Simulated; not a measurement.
**An added Si started as a split pair with an O atom in α-quartz SiO2, 73 atoms, charge +1**

All numbers come from an electronic-structure code (PAW, plane waves, no spin–orbit coupling) at the single k point (¼, ¼, ¼) without its symmetry partners. The atoms were relaxed with PBEsol in a fixed cell; other functionals are single points on those atoms unless said otherwise. The valence top and gap of the host come from its small cell on a dense mesh, with the band extrema sought between the mesh points, lined up by the mean potential, PBEsol gap 5.72 eV, HSE06 gap 7.67 eV. The charge correction uses an assumed dielectric constant of 4.5.

Cell: a = 9.902 Å, b = 9.902 Å, c = 10.886 Å, α = 90.00°, β = 90.00°, γ = 120.00°.

Nearest atoms after relaxation, from the placed atom (for vacancies from the middle of the vacant sites): O at 1.96 Å, O at 2.35 Å, O at 2.47 Å, O at 2.72 Å, O at 2.73 Å, Si at 2.87 Å, O at 2.94 Å, Si at 2.94 Å.

Chemical potentials μ are those of reference phases of the elements at zero temperature by the same functional (the usual solids, diamond for C, grey Sn, and the molecules H2, N2, O2, F2, Cl2, Br2 and S8).

```csv
functional,E(defect) − E(host) − Σ nμ + q·E_VBM (eV),monopole (eV),alignment (eV),formation energy at E_F = VBM (eV),moment (μB),"wall time, shared host"
PBEsol,1.51,0.47,0.10,2.08,1.0,23 s on NVIDIA GB300 (relaxation)
```

Question: Estimate the formation energy and moment that HSE06 gives on these atoms.

Answer: 1.41 eV at E_F = VBM (0.83 eV before the monopole term 0.47 eV and the alignment 0.11 eV), moment 1.0 μB.

HSE06 one-electron levels near the gap (the ten most localised at most), from the host's valence top, not corrected for the charge's images:

| level (eV) | spin | filling | atoms sharing it | element of the atom with most weight |
| --- | --- | --- | --- | --- |
| 0.07 | up | 1.00 | 25.7 | spread |
| 0.08 | down | 1.00 | 25.8 | spread |
| 0.14 | up | 1.00 | 18.0 | O |
| 0.14 | down | 1.00 | 18.4 | O |
| 0.93 | up | 1.00 | 4.5 | Si |
| 1.61 | down | 1.00 | 3.5 | Si |
| 4.28 | up | 1.00 | 2.4 | Si |
| 6.74 | up | 0.00 | 2.9 | Si |
| 6.85 | down | 0.00 | 2.9 | Si |
| 7.00 | down | 0.00 | 2.9 | Si |

All elements are taken at their own reference at once; growth conditions shift these energies, within the limits that competing phases set.

One k point and a cell of this size can leave errors of several tenths of an eV in such numbers.
